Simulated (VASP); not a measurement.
# CoSi6 in VASP: settings compared

The runs below take CoSi6 through relaxation of the atoms, with LDA, PBE.

Program: VASP 6.6.1. These are calculated values, not measurements. Logs are shortened: lines on timing, memory, paths and dates and some standing lists are left out, and cuts for length are marked.

**1. Starting point**

The cell holds a slab with vacuum, 7 atoms: a = 3.840 Å, b = 3.840 Å, c = 20.804 Å, α = 90.00°, β = 90.00°, γ = 120.00°.

The cell was built by a generator and needn't be a form met in nature.

**2. Relaxation of the atoms, LDA**

File INCAR:

```
  ALGO = Normal
  EDIFF = 1E-6
  EDIFFG = -0.01
  ENCUT = 520
  IBRION = 2
  ISIF = 2
  ISMEAR = 1
  LASPH = True
  LCHARG = False
  LREAL = False
  LWAVE = False
  NELM = 100
  NSW = 40
  PREC = Accurate
  SIGMA = 0.1
```

File KPOINTS:

```
k-points
0
Gamma
  13 13 1
```

File POSCAR:

```
CoSi6
1.0
    3.8402969286      0.0000000000      0.0000000000
   -1.9201484643      3.3257946983      0.0000000000
    0.0000000000      0.0000000000     20.8040000000
Si Co
6 1
Direct
    0.3333333333      0.6666666667      0.3124399154
    0.6666666667      0.3333333333      0.3499327052
    0.6666666667      0.3333333333      0.4628917516
    0.3333333333      0.6666666667      0.5371082484
    0.3333333333      0.6666666667      0.6500672948
    0.6666666667      0.3333333333      0.6875600846
    0.0000000000      0.0000000000      0.5000000000
```

Potentials or basis: VASP PAW LDA potentials, release 64 (Si, Co).

On the command line:

```
> cat potpaw_LDA.64/Si/POTCAR potpaw_LDA.64/Co/POTCAR > POTCAR
> mpirun -np 1 vasp_std > vasp.out
```

OUTCAR:

```text
EDIFF = 1E-6
   EDIFFG = -0.01
   ENCUT = 520
   IBRION = 2
   ISIF = 2
   ISMEAR = 1
   LASPH = True
   LREAL = False
   NELM = 100
   NSW = 40
   PREC = Accurate

 ion  position               nearest neighbor table
   1  0.333  0.667  0.312-   2 2.35   2 2.35   2 2.35
   2  0.667  0.333  0.350-   3 2.35   1 2.35   1 2.35   1 2.35
   3  0.667  0.333  0.463-   7 2.35   7 2.35   7 2.35   2 2.35   4 2.70   4 2.70   4 2.70
   4  0.333  0.667  0.537-   7 2.35   7 2.35   7 2.35   5 2.35   3 2.70   3 2.70   3 2.70
   5  0.333  0.667  0.650-   4 2.35   6 2.35   6 2.35   6 2.35
   6  0.667  0.333  0.688-   5 2.35   5 2.35   5 2.35
   7  0.000  0.000  0.500-   3 2.35   4 2.35   3 2.35   4 2.35   3 2.35   4 2.35

  LATTYP: Found a hexagonal cell.
 ALAT       =     3.8402969286
 C/A-ratio  =     5.4172894406

  Lattice vectors:

 A1 = (   3.8402969286,   0.0000000000,   0.0000000000)
 A2 = (  -1.9201484643,   3.3257946983,   0.0000000000)
 A3 = (   0.0000000000,   0.0000000000,  20.8040000000)

Analysis of symmetry for initial positions (statically):
=====================================================================
 Subroutine PRICEL returns:
 Original cell was already a primitive cell.

 Routine SETGRP: Setting up the symmetry group for a
 hexagonal supercell.

 Subroutine GETGRP returns: Found 12 space group operations
 (whereof 12 operations were pure point group operations)
 out of a pool of 24 trial point group operations.

The static configuration has the point symmetry D_3d.

Analysis of symmetry for dynamics (positions and initial velocities):
=====================================================================
 Subroutine PRICEL returns:
 Original cell was already a primitive cell.

 Routine SETGRP: Setting up the symmetry group for a
 hexagonal supercell.

 Subroutine GETGRP returns: Found 12 space group operations
 (whereof 12 operations were pure point group operations)
 out of a pool of 24 trial point group operations.

The dynamic configuration has the point symmetry D_3d.

 Subroutine INISYM returns: Found 12 space group operations
 (whereof 12 operations are pure point group operations),
 and found     1 'primitive' translations

----------------------------------------------------------------------------------------

                                     Primitive cell

  volume of cell :     265.7095

  direct lattice vectors                    reciprocal lattice vectors
     3.840296929  0.000000000  0.000000000     0.260396531  0.150340008  0.000000000
    -1.920148464  3.325794698  0.000000000     0.000000000  0.300680015  0.000000000
     0.000000000  0.000000000 20.804000000     0.000000000  0.000000000  0.048067679

  length of vectors
     3.840296929  3.840296929 20.804000000     0.300680015  0.300680015  0.048067679

  position of ions in fractional coordinates (direct lattice)
     0.333333333  0.666666667  0.312439915
     0.666666667  0.333333333  0.349932705
     0.666666667  0.333333333  0.462891752
     0.333333333  0.666666667  0.537108248
     0.333333333  0.666666667  0.650067295
     0.666666667  0.333333333  0.687560085
     0.000000000  0.000000000  0.500000000

  ion indices of the primitive-cell ions
   primitive index   ion index
                 1           1
                 2           2
                 3           3
                 4           4
                 5           5
                 6           6
                 7           7

----------------------------------------------------------------------------------------

 KPOINTS: k-points

Automatic generation of k-mesh.
 Grid dimensions read from file:
 generate k-points for:   13   13    1

 Generating k-lattice:

  Cartesian coordinates                     Fractional coordinates (reciprocal lattice)
     0.020030502  0.011564616  0.000000000     0.076923077  0.000000000  0.000000000
     0.000000000  0.023129232  0.000000000     0.000000000  0.076923077  0.000000000
     0.000000000  0.000000000  0.048067679     0.000000000  0.000000000  1.000000000

  Length of vectors
     0.023129232  0.023129232  0.048067679

  Shift w.r.t. Gamma in fractional coordinates (k-lattice)
     0.000000000  0.000000000  0.000000000

 Subroutine IBZKPT returns following result:
 ===========================================

 Found     21 irreducible k-points:

 Following reciprocal coordinates:
            Coordinates               Weight
  0.000000  0.000000  0.000000      1.000000
  0.076923  0.000000  0.000000      6.000000
  0.153846  0.000000  0.000000      6.000000
  0.230769  0.000000  0.000000      6.000000
  0.307692  0.000000  0.000000      6.000000
  0.384615  0.000000  0.000000      6.000000
[... 13 lines left out ...]
  0.384615  0.230769  0.000000      6.000000
  0.307692  0.307692  0.000000      6.000000
   k-points           NKPTS =     21   k-points in BZ     NKDIM =     21   number of bands    NBANDS=     20
   number of dos      NEDOS =    301   number of ions     NIONS =      7
   total plane-waves  NPLWV = 144000
   dimension x,y,z NGX =    30 NGY =   30 NGZ =  160
   dimension x,y,z NGXF=    60 NGYF=   60 NGZF=  320
   ions per type =               6   1
   NGX,Y,Z   is equivalent  to a cutoff of  12.99, 12.99, 12.79 a.u.
   NGXF,Y,Z  is equivalent  to a cutoff of  25.97, 25.97, 25.57 a.u.
 SYSTEM =  unknown system
   PREC   = accura    normal or accurate (medium, high low for compatibility)
   ISTART =      0    job   : 0-new  1-cont  2-samecut
   ICHARG =      2    charge: 1-file 2-atom 10-const
   ISPIN  =      1    spin polarized calculation?
   LNONCOLLINEAR =      F non collinear calculations
   LSORBIT =      F    spin-orbit coupling
   LASPH  =      T    aspherical Exc in radial PAW
   ENCUT  =  520.0 eV  38.22 Ry    6.18 a.u.   7.14  7.14 38.68*2*pi/ulx,y,z
   NELM   =    100;   NELMIN=  2; NELMDL= -5     # of ELM steps
   EDIFF  = 0.1E-05   stopping-criterion for ELM
   LREAL  =      F    real-space projection
   EDIFFG = -.1E-01   stopping-criterion for IOM
   NSW    =     40    number of steps for IOM
   IBRION =      2    ionic relax: 0-MD 1-quasi-New 2-CG
   NFREE  =      1    steps in history (QN), initial steepest desc. (CG)
   ISIF   =      2    stress and relaxation
   ISYM   =      2    0-nonsym 1-usesym 2-fastsym
   POTIM  = 0.5000    time-step for ionic-motion
   TEBEG  =    0.0;   TEEND  =   0.0 temperature during run
   PSTRESS=    0.0 pullay stress
   NELECT =      33.0000    total number of electrons
   NUPDOWN=      -1.0000    fix difference up-down
   EMIN   =  10.00;   EMAX   =-10.00  energy-range for DOS
   EFERMI =   0.00;   METHOD = LEGACY
   ISMEAR =     1;   SIGMA  =   0.10  broadening in eV -4-tet -1-fermi 0-gaus
   EFERMI_NEDOS =   21; number of points for ismear=-14 and -15
   IALGO  =     38    algorithm
   IMIX   =      4    mixing-type and parameters
     AMIX     =   0.40;   BMIX     =  1.00
     AMIX_MAG =   1.60;   BMIX_MAG =  1.00
  volume/ion in A,a.u.               =      37.96       256.16
  Fermi-wavevector in a.u.,A,eV,Ry     =   0.816790  1.543509  9.077073  0.667146
  Thomas-Fermi vector in A             =   1.927122
   LORBIT       =      0    0 simple, 1 ext, 2 COOP (PROOUT), +10 PAW based schemes
   GGA     = CA    functional components
   LHFCALC =     F    Hartree Fock is set to
   AEXX    =    0.0000 exact exchange contribution
   IVDW    =     0    specifies the selected vdW correction
   LEPSILON=     F    determine dielectric tensor
   LRPA    =     F    only Hartree local field effects (RPA)
 conjugate gradient relaxation of ions
 non-spin polarized calculation
 Methfessel and Paxton  Order N= 1 SIGMA  =   0.10
  energy-cutoff  :      520.00
  volume of cell :      265.71
 maximum number of plane-waves:      7205
 NGX is ok and might be reduce to    30
   NGX = 15   NGY = 15   NGZ = 77

--------------------------------------- Ionic step        1  -------------------------------------------

 number of electron      32.9999996 magnetization

 Free energy of the ion-electron system (eV)
  ---------------------------------------------------
  ext. energy  EPLUGINS =         0.00000000
  ---------------------------------------------------
  free energy    TOTEN  =       -41.39788440 eV

  energy without entropy =      -41.39786242  energy(sigma->0) =      -41.39787708

------------------------ aborting loop because EDIFF is reached ----------------------------------------

  FORCE on cell =-STRESS in cart. coord.  units (eV):
  Direction    XX          YY          ZZ          XY          YZ          ZX
  --------------------------------------------------------------------------------------
  -------------------------------------------------------------------------------------
  Total       -6.8960603     -6.8960603     -1.5946716      0.0000000      0.0000000     -0.0000000
  in kB      -41.5819209    -41.5819209     -9.6155637      0.0000000      0.0000000     -0.0000000
  external PRESSURE =     -30.9264685 kB  Pullay stress =       0.0000000 kB
[... 104 lines left out ...]
  FREE ENERGIE OF THE ION-ELECTRON SYSTEM (eV)
  ---------------------------------------------------
  free  energy   TOTEN  =       -41.6710842681 eV

  energy  without entropy=      -41.6690604276  energy(sigma->0) =      -41.67040965

[... ionic steps 4 to 10 ...]

--------------------------------------- Ionic step       11  -------------------------------------------

 number of electron      32.9999998 magnetization

------------------------ aborting loop because EDIFF is reached ----------------------------------------

  FORCE on cell =-STRESS in cart. coord.  units (eV):
  Direction    XX          YY          ZZ          XY          YZ          ZX
  --------------------------------------------------------------------------------------
  -------------------------------------------------------------------------------------
  Total       -3.3056587     -3.3056587      0.0252823      0.0000000      0.0000000      0.0000000
  in kB      -19.9324878    -19.9324878      0.1524473      0.0000000      0.0000000      0.0000000
  external PRESSURE =     -13.2375094 kB  Pullay stress =       0.0000000 kB
[... 67 lines left out ...]
  energy  without entropy=      -41.7487899705  energy(sigma->0) =      -41.75061646

--------------------------------------- Ionic step       13  -------------------------------------------

 number of electron      32.9999998 magnetization

 Free energy of the ion-electron system (eV)
  ---------------------------------------------------
  ext. energy  EPLUGINS =         0.00000000
  ---------------------------------------------------
  free energy    TOTEN  =       -41.75155999 eV

  energy without entropy =      -41.74892817  energy(sigma->0) =      -41.75068271

 E-fermi :   0.4424     XC(G=0):  -5.4909

 val. band max:        0.4279760291   @ k =   0.3077   0.3077   0.0000
 cond. band min:       0.4570378724   @ k =   0.3077   0.3077   0.0000
 fundamental gap:      0.0290618433
 Fermi energy:         0.4424313003

 k-point     1 :       0.0000    0.0000    0.0000
  band No.  band energies     occupation
      1     -11.5080      2.00000
      2     -10.5941      2.00000
      3     -10.0475      2.00000
      4      -5.8082      2.00000
      5      -3.7900      2.00000
      6      -3.4410      2.00000
[... 12 lines left out ...]
     19       2.0729     -0.00000
[... 493 lines left out ...]
  FREE ENERGIE OF THE ION-ELECTRON SYSTEM (eV)
  ---------------------------------------------------
  free  energy   TOTEN  =       -41.7515599852 eV

  energy  without entropy=      -41.7489281702  energy(sigma->0) =      -41.75068271

 reached required accuracy - stopping structural energy minimisation
```

It took 22 min on 1 thread of Intel Xeon Platinum 8559C (Emerald Rapids), shared host; peak memory 0.4 GiB.

What came out:

```
Free energy                  : -41.7516 eV
Energy gained by relaxing    : 50.5 meV/atom
Ionic steps                  : 13
Largest force after relaxing : 0.006 eV/Å
Band gap on the k mesh       : none (metal or under the smearing width)
```

Forces on the atoms (eV/Å):
```
Si   0.000  0.000 -0.003
Si   0.000  0.000 -0.003
Si   0.000  0.000 -0.006
Si   0.000  0.000  0.006
Si   0.000  0.000  0.003
Si   0.000  0.000  0.003
Co   0.000  0.000  0.000
```

The path:
| step | energy change (eV) | largest force (eV/Å) | pressure (GPa) |
| --- | --- | --- | --- |
| 1 | 0.0000 | 1.5236 | -3.09 |
| 2 | -0.2291 | 0.6226 | -2.85 |
| 3 | -0.2732 | 0.2493 | -2.53 |
| 4 | -0.2733 | 0.2643 | -2.53 |
| 5 | -0.2842 | 0.2416 | -2.44 |
| 6 | -0.3097 | 0.1803 | -2.24 |
| 7 | -0.3281 | 0.3248 | -1.77 |
| 8 | -0.3398 | 0.2276 | -1.67 |
| 9 | -0.3508 | 0.1307 | -1.44 |
| 10 | -0.3532 | 0.0512 | -1.36 |
| 11 | -0.3536 | 0.0166 | -1.32 |
| 12 | -0.3536 | 0.0174 | -1.33 |
| 13 | -0.3537 | 0.0061 | -1.33 |

Final structure:
```
CELL_PARAMETERS angstrom
3.84030 0.00000 0.00000
-1.92015 3.32579 0.00000
0.00000 0.00000 20.80400
ATOMIC_POSITIONS crystal
Si 0.33333 0.66667 0.32359
Si 0.66667 0.33333 0.35461
Si 0.66667 0.33333 0.47188
Si 0.33333 0.66667 0.52812
Si 0.33333 0.66667 0.64539
Si 0.66667 0.33333 0.67641
Co 0.00000 0.00000 0.50000
```

Levels at points of the mesh, in eV from the Fermi level:
| k point | band 15 | band 16 | band 17 | band 18 | band 19 | band 20 |
| --- | --- | --- | --- | --- | --- | --- |
| (0.00, 0.00, 0.00) | -0.61 | 0.95 | 1.52 | 1.63 | 1.63 | 2.39 |

Spin polarisation is off, so any magnetic state and its effect on volume and gap are missing.

[end of part 1 of 2]
